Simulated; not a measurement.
The cell below belongs to a search over invented structures; it isn't taken from experiment.

Input and command of a plane-wave DFT calculation:

```yaml
crystal:
  lattice:
    - [2.6531271517, 0.0, 0.0]
    - [0.0, 4.3796808242, 0.0]
    - [0.0, 0.0, 7.6492683503]
  atoms:
    - { symbol: Ti, position: [0.5, 0.5, 0.6476924062], spin: 0.44 }
    - { symbol: Ti, position: [0.5, 0.5, 0.3523075938], spin: 0.44 }
    - { symbol: Ti, position: [0.5, 0.5, 0.0] }
    - { symbol: C, position: [0.7476848674, 0.0, 0.0] }
    - { symbol: C, position: [0.2523151326, 0.0, 0.0] }
basis:
  ecutwfc: 420
kpoints:
  mp_grid: { grid: [14, 8, 6] }
hamiltonian:
  xc: pbe
scf:
  occupations: { method: gaussian, width: 0.1 }
output:
  forces: true
  stress: true
  eigenvalues: true
  populations: true
  write_density: true
  write_potential: true
  elf: true
  volumetric_format: npy
magnetization:
  spin_polarized: true
relax:
  adjacent_minimum: "off"
  f_tol: 0.01
  max_steps: 80
  cell: { stress_tol: 0.05 }
```

```bash
dft run input.yaml --threads 1 --pin off --max-ram 2560MiB --backend cpu --events-out ev --progress --plain --runs-dir out
```

Processor: AMD EPYC 9R45 96-Core Processor (Zen 5), 1 thread, on a host shared with other jobs.

How long does it run, and how much memory does it take?

About 2.4 min, peak memory 0.86 GiB. It solves 28 bands at 160 k points (after reduction by symmetry) with about 1767 plane waves (on the last cell), in 59 SCF iterations over 5 ionic steps.
